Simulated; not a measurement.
## ThGeO₄, a known structure type with other elements, at an estimated volume

```
CELL_PARAMETERS angstrom
-3.60227 3.60227 3.19120
3.60227 -3.60227 3.19120
3.60227 3.60227 -3.19120
ATOMIC_POSITIONS crystal
Th 0.00000 0.00000 0.00000
Th 0.75000 0.25000 0.50000
Ge 0.50000 0.50000 0.00000
Ge 0.25000 0.75000 0.50000
O 0.51300 0.34700 0.16600
O 0.09700 0.43100 0.33400
O 0.18100 0.34700 0.83400
O 0.09700 0.76300 0.66600
O 0.23700 0.90300 0.33400
O 0.65300 0.48700 0.83400
O 0.56900 0.90300 0.66600
O 0.65300 0.81900 0.16600
```

Method: r2SCAN, no spin polarisation; PAW, plane waves to 500 eV, 6×6×6 Γ-centred mesh, gaussian occupations (width 0.0379 eV), atoms fixed.

Question: What is the character of the valence top and the conduction bottom?

Answer: Within 0.7 eV of the edges, the states project mainly on O p (93 %) below the gap and on Th f (90 %) above it.

Question: What do density and ELF say about some of the short contacts?

Answer: Ge–O at 1.54 Å: least valence density 1.69 e/Å³ and ELF 0.50 there. Th–O at 2.48 Å: least valence density 0.39 e/Å³ and ELF 0.19 there. Both are smooth PAW fields, read partly inside the augmentation spheres.

Question: Where is the largest force?

Answer: The largest is on O11 (and as large on other atoms): 12.85 eV/Å, components (0.00, 9.87, 8.23). It makes 179° with the line to a nearest neighbour, Ge4 at 1.54 Å, pointing away from it.

Question: Is the cell too large or too small?

Answer: The pressure is 37.3 GPa (compression positive), so with the atoms held at these fractions the cell would first expand; the forces are large, so a full relaxation may end otherwise. The principal stresses 33.4, 33.4, 45.0 GPa differ, so its shape would change too.

Question: Is there a gap, and of what kind?

Answer: The gap is 4.96 eV, indirect (the least direct gap found is 5.01 eV). A semilocal functional usually gives too small a gap.

Question: Give the Bader charges.

Answer: Bader charges in e: Th +2.88, Ge +2.71, O -1.40. In the mean Th gives up most and O takes most.

Question: Is it stable against the elements?

Answer: -2.27 eV an atom against the elements' usual phases (free molecules for gases, crystals otherwise, with no correction for O₂ or N₂), so it is bound against them; other compounds may still compete. Relaxing would lower it.

Origin: a known structure type with other elements, at an estimated volume, so it need not be a known compound. Caveats: no spin-orbit coupling, which can shift this gap by tenths of an eV; atoms or cell far from equilibrium.

The run behind this (12 atoms in its input) needed 2.1 min of wall time on one thread (processor not recorded). The program was a development build.
